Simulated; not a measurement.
## Cu₆Sn₅: Quadrupolar parameters

The cell is a COD entry, its atoms then relaxed with PBE in this cell.

```xyz
22
Lattice="5.5180 -3.6440 0.0000 5.5180 3.6440 0.0000 -1.5072 0.0000 9.7249" Properties=species:S:1:pos:R:3 pbc="T T T"
Cu    6.3312   -0.2057    1.9820
Cu    3.9512   -0.2057    2.8805
Cu    3.1975    0.2057    7.7429
Cu    5.5776    0.2057    6.8444
Cu    7.9835    0.0359    5.9330
Cu    0.7917    0.0359    8.6543
Cu    1.5453   -0.0359    3.7919
Cu    8.7371   -0.0359    1.0706
Cu    0.0000    0.0000    0.0000
Cu   -0.7536    0.0000    4.8624
Cu    5.1412   -2.4817    2.4312
Cu    4.3876    2.4817    7.2937
Sn    3.5260    1.1831    5.1364
Sn    5.2492    1.1831    9.4509
Sn    6.0028   -1.1831    4.5885
Sn    4.2796   -1.1831    0.2740
Sn    8.1377    1.1272    3.4790
Sn    2.1447    1.1272    1.3835
Sn    1.3911   -1.1272    6.2459
Sn    7.3841   -1.1272    8.3414
Sn    5.1412    2.1740    2.4312
Sn    4.3876   -2.1740    7.2937
```

Sites (sets of like atoms) are named by element and the number of their first atom in this list.

Level of theory: DFT, r2SCAN, plane waves and PAW, scalar-relativistic, 500 eV cutoff, Γ-centred 6×6×4 k-points, Fermi–Dirac smearing 0.05 eV.

V_zz is the principal component of the electric field gradient with the largest magnitude, η = (V_xx − V_yy)/V_zz and C_Q = eQV_zz/h. Directions are in the Cartesian axes of the cell vectors above, for the atom listed; none is given where the gradient is under 0.02 or η is above 0.95.

**Question.** Give the quadrupolar parameters of the distinct sites.

**Answer.** 

| site | first atom | first shell | V_zz (10²¹ V/m²) | η | direction of V_zz (x, y, z) |
| --- | --- | --- | --- | --- | --- |
| Cu1 | 1 | 3 Cu at 2.54–2.61 Å, 6 Sn at 2.68–2.84 Å | -2.59 | 0.45 | 0.94 0.18 -0.29 |
| Cu5 | 5 | 3 Cu at 2.54–2.64 Å, 6 Sn at 2.69–2.83 Å | -2.40 | 0.50 | 0.94 -0.07 -0.34 |
| Cu9 | 9 | 4 Cu at 2.54–2.72 Å, 6 Sn at 2.77–2.87 Å | -2.83 | 0.69 | 0.89 -0.06 -0.46 |
| Cu11 | 11 | 6 Cu at 2.61–2.72 Å, 5 Sn at 2.63–2.73 Å | 0.84 | 0.77 | -0.68 0.00 0.73 |
| Sn13 | 13 | 7 Cu at 2.66–2.84 Å | -11.66 | 0.29 | 0.34 0.57 0.75 |
| Sn17 | 17 | 7 Cu at 2.69–2.79 Å | 2.71 | 0.58 | 0.89 -0.21 -0.41 |
| Sn21 | 21 | 7 Cu at 2.63–2.87 Å | -12.50 | 0.40 | 0.00 1.00 0.00 |

With no gap above 0.1 eV, as in a metal, the gradients can converge slowly in k. Without spin–orbit coupling (the program notes it for Sn) the gradients can shift by some per cent, and by up to a factor of two, as the program warns. With these PAW files V_zz is typically within 2 to 3 % of all-electron values, but misses above 10 % occur on Sn.

Run time: the run behind this (22 atoms in its input) needed 4.2 min of wall time on 4 threads of Arm Neoverse V1, with a peak memory of 5.3 GiB. Launch command: `dft run input.yaml --threads 4 --pin off --max-ram 8192MiB --backend cpu --events-out ev --progress --plain --runs-dir out`. The host was shared, so the time is rough. The program was a development build.
